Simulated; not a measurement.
All numbers below come from DFT PBE, scalar-relativistic, plane waves, PAW. Settings: cutoff 420 eV, Γ-centred meshes spaced at most about 0.3 Å⁻¹, and about 0.25 Å⁻¹ or finer for metals (2π included), Gaussian smearing. No spin polarisation.

These are static total energies at zero pressure.

Compare these two cells of Lu4SiF, each relaxed at this level.

1.

```
Lu Si F
1.0
     3.61423    0.00000    0.00000
    -1.80712    3.13002    0.00000
     0.00000    0.00000   12.12806
Lu Si F
4 1 1
Direct
  0.66667 0.33333 0.65870
  0.66667 0.33333 0.11597
  0.33333 0.66667 0.88402
  0.33333 0.66667 0.34130
  0.00000 0.00000 0.50000
  0.00000 0.00000 0.00000
```

2.

```
Lu Si F
1.0
     4.67464    0.00000    0.00000
     0.00000    4.67464    0.00000
     0.00000    0.00000    6.61852
Lu Si F
4 1 1
Direct
  0.50000 0.00000 0.74810
  0.00000 0.50000 0.25190
  0.50000 0.00000 0.25190
  0.00000 0.50000 0.74810
  0.50000 0.50000 0.50000
  0.00000 0.00000 0.00000
```

Task: Which is lower in energy, and by how much?

Result: Cell 1 is lower, by 0.37 eV/atom. Cell 1 has space group P-3m1 (No. 164), 22.9 Å³/atom and no gap on its mesh; cell 2 has space group P4/mmm (No. 123), 24.1 Å³/atom and no gap. Counting Lu or Si atoms around F (for each partner element, those within 1.25 times its shortest distance or 1.15 times the sum of covalent radii, where it is the nearest in units of that sum or under 1.3), cell 1 has F 6 and cell 2 has F 8. The denser one is the lower, and pressure would at first widen the difference. In cell 1, Lu on its first site has 3 Si at 2.84 Å and 9 Lu at 3.44–3.61 Å; Si has 6 Lu at 2.84 Å; F is surrounded by 6 Lu at 2.52 Å; 1 more site not described. In cell 2, Lu is surrounded by 2 Si at 2.86 Å, 2 F at 2.87 Å and 6 Lu at 3.28–3.33 Å; around Si lie 8 Lu at 2.86 Å; around F lie 8 Lu at 2.87 Å. Both come from invented guesses.

Cells relaxed within their symmetry can be saddle points.
